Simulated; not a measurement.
# Formation energy of SrPb₃ (AuCu3-type structure)

Level of theory: DFT, PBE, scalar-relativistic, no spin polarisation; plane waves to 420 eV with PAW datasets, Γ-centred 8×8×8 mesh, 0.05 eV Gaussian smearing; PAW files: the program's generated set soft_2.

This is a trial structure; measured cells of the compound in the Crystallography Open Database are in space group P4/mmm.

It takes space group Pm-3m (No. 221, cubic). The conventional cell has a = 5.055 Å, b = 5.055 Å, c = 5.055 Å, α = 90.00°, β = 90.00°, γ = 90.00°. Around Sr (site symmetry m-3m) lie 12 Pb at 3.57 Å. Around Pb (site symmetry 4/mmm) lie 4 Sr at 3.57 Å and 8 Pb at 3.57 Å. (Shells end 15 % past the nearest neighbour.)

The elements were computed in their standard states with the same datasets, cutoff and functional. Total energies depend on the potentials used, so only differences within one code and one set of settings carry meaning.

Energy of the relaxed cell (4 atoms, smearing extrapolated to zero): -39264.889 eV. Elements, in eV/atom: Sr -3544.220, Pb -11906.418.

Task: What is the formation energy?

Result: [-39264.889 − (1 × -3544.220 + 3 × -11906.418)] / 4 = -0.35 eV/atom, or -34 kJ per mole of atoms.

The value is for 0 K, without zero-point energy. A negative value shows stability against the elements alone, not against other compounds or structures.

These numbers lack spin–orbit coupling.

Run time: the PBE single point behind this (4 atoms in its input) took 16 s of wall time on 2 threads of Intel Xeon 6975P-C (Granite Rapids), with a peak memory of 0.64 GiB. Command: `dft run input.yaml --threads 2 --pin off --max-ram 2662MiB --backend cpu --events-out ev --progress --plain --runs-dir out`. The host was shared, and the program was a development build.
